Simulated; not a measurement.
## Pressure against volume in CuRh5

The cell was found from a proposed guess, not taken from experiment.

Theory: DFT PBE, scalar-relativistic, plane waves, PAW. Plane waves to 420 eV, a 12×12×2 mesh through Γ for the 12-atom cell and 0.10 eV Gaussian smearing; no spin polarisation.

```cif
data_structure
_symmetry_space_group_name_H-M 'P-3m1'
_symmetry_Int_Tables_number 164
_cell_length_a 2.7003
_cell_length_b 2.7003
_cell_length_c 26.1791
_cell_angle_alpha 90.000
_cell_angle_beta 90.000
_cell_angle_gamma 120.000
_cell_volume 165.31
loop_
_atom_site_label
_atom_site_type_symbol
_atom_site_symmetry_multiplicity
_atom_site_Wyckoff_symbol
_atom_site_fract_x
_atom_site_fract_y
_atom_site_fract_z
_atom_site_occupancy
Cu1 Cu 2 d 0.33333 0.66667 0.03829 1
Rh1 Rh 2 c 0.00000 0.00000 0.12008 1
Rh2 Rh 2 d 0.66667 0.33333 0.20406 1
Rh3 Rh 2 c 0.00000 0.00000 0.37307 1
Rh4 Rh 2 d 0.66667 0.33333 0.45770 1
Rh5 Rh 2 d 0.33333 0.66667 0.28848 1
```

The cell was set to several volumes, with shape and atoms relaxed at each where symmetry leaves them free. Pressure is positive in compression, and energies count from the lowest row. No row has a gap on its mesh.

| row | V (Å³/atom) | P (GPa) | ΔE (meV/atom) |
| --- | --- | --- | --- |
| 1 | 12.123 | 41.33 | 186.5 |
| 2 | 12.536 | ? | ? |
| 3 | 12.949 | 16.86 | 40.5 |
| 4 | 13.362 | 7.64 | 9.4 |
| 5 | 13.776 | 0.00 | 0.0 |
| 6 | 14.189 | -6.33 | 8.6 |
| 7 | 14.602 | -11.52 | 32.0 |
| 8 | 15.153 | -16.97 | 81.6 |

Question: Find B = −V·ΔP/ΔV from rows 4 and 6 and from rows 1 and 3, and from the two its slope B′ and its value B0 at zero pressure.

Answer: Rows 4 and 6 give −(13.362 + 14.189)/2 × (-6.33 − (7.64))/(14.189 − 13.362) = 232.7 GPa at a mean pressure of 0.65 GPa. Rows 1 and 3 give −(12.123 + 12.949)/2 × (16.86 − (41.33))/(12.949 − 12.123) = 371.4 GPa at a mean pressure of 29.09 GPa. So B′ = (371.4 − 232.7)/(29.09 − (0.65)) = 4.88 and B0 = 232.7 − 4.88 × (0.65) = 229.5 GPa. A third-order Birch–Murnaghan fit to all the energies gives B0 = 231.1 GPa and B′ = 5.3.

Question: Estimate the pressure and energy of row 2.

Answer: From row 5, V0 = 13.776 × (1 + (0.00)/229.5) = 13.776 Å³/atom. Murnaghan's form P = (B0/B′)·[(V0/V)^B′ − 1] gives (229.5/4.88) × [(13.776/12.536)^4.88 − 1] = 27.49 GPa; the computed pressure is 27.97 GPa, so the estimate is off by -0.48 GPa. The work of compression from row 3, with the mean of the two pressures, gives ΔE = 40.5 + (27.49 + 16.86)/2 × (12.949 − 12.536)/160.2 × 1000 = 97.7 meV/atom (1 eV/Å³ = 160.2 GPa); the computed value is 97.8 meV/atom.

The cell is a metal run without spin; a magnetic state may lie lower. All volumes keep the k mesh of the relaxed cell. Symmetry constrained the relaxation, so the result can be a saddle point.

Wall time of the runs with 12 atoms in the input, where recorded: PBE cell relaxation (2 runs), 2.2 to 8.2 min each; PBE fixed-volume relaxation (7 runs), 6.1 to 7.6 min each. They ran on one thread of Intel Xeon at 2.5 GHz (Skylake/Cascade Lake). Launch command: `dft run input.yaml --threads 1 --pin off --max-ram 2560MiB --backend cpu --events-out ev --progress --plain --runs-dir out`. The times give a sense of scale, and aren't a controlled comparison. The hosts were shared, and the program was a development build.
